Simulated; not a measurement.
Theory: DFT PBE, scalar-relativistic, plane waves, PAW. Settings: cutoff 420 eV, Γ-centred meshes spaced at most about 0.3 Å⁻¹, and about 0.25 Å⁻¹ or finer for metals (2π included), Gaussian smearing. Spin is collinear in cells that carry moments; the others ran without spin or lost their moments.

These are static total energies at zero pressure.

Question: Which of these relaxed structures of CsReAs4 is the lowest in energy?
A.
(no moments)
Space group Cmmm (No. 65). a = 6.583 Å, b = 9.432 Å, c = 4.465 Å, α = 90.00°, β = 90.00°, γ = 90.00°
```
atom  site  symmetry       x       y       z
  Cs    2a       mmm  0.0000  0.0000  0.0000
  Re    2c       mmm  0.5000  0.0000  0.5000
  As    4i       m2m  0.5000  0.8596  0.0000
  As    4f     ..2/m  0.2500  0.7500  0.5000
```

B.
(no moments)
Space group P-6m2 (No. 187). a = 7.220 Å, b = 7.220 Å, c = 3.286 Å, α = 90.00°, β = 90.00°, γ = 120.00°
```json
{"atom": "Cs", "site": "1e", "symmetry": "-6m2", "x": "0.6667", "y": "0.3333", "z": "0.0000"}
{"atom": "Re", "site": "1a", "symmetry": "-6m2", "x": "0.0000", "y": "0.0000", "z": "0.0000"}
{"atom": "As", "site": "1c", "symmetry": "-6m2", "x": "0.3333", "y": "0.6667", "z": "0.0000"}
{"atom": "As", "site": "3k", "symmetry": "mm2", "x": "0.6899", "y": "0.8450", "z": "0.5000"}
```

C.
(parallel moments up to 3.9 μB)
Space group F-43m (No. 216). a = 8.705 Å, b = 8.705 Å, c = 8.705 Å, α = 90.00°, β = 90.00°, γ = 90.00°
```csv
atom,site,symmetry,x,y,z
Cs,4b,-43m,0.5000,0.0000,0.0000
Re,4d,-43m,0.2500,0.2500,0.7500
As,16e,.3m,0.3967,0.3967,0.1033
```

Answer: B. The next of these, A, lies 215 meV/atom higher. Counting As atoms around Cs and Re (those within 1.25 times the shortest such distance or 1.15 times the sum of covalent radii; a plus sign parts nearer from farther groups; the shortest distance is added where it exceeds 1.18 times the sum of covalent radii): B has Cs 15, Re 6; A has Cs 14, Re 4+4; C has Cs 12, Re 12 from 3.6 Å. C holds As–As units of three or more atoms (shortest 2.54 Å) (bonds between like non-metal atoms; other contacts aren't counted). All come from invented guesses. Even the lowest of the cells shown lies +0.19 eV/atom against the elements.

Spin–orbit coupling, which can matter for Re, is left out. Another magnetic order may lie lower. Cells relaxed within their symmetry can be saddle points. Some candidate types were left out of the draw beforehand, so a known form may be missing.
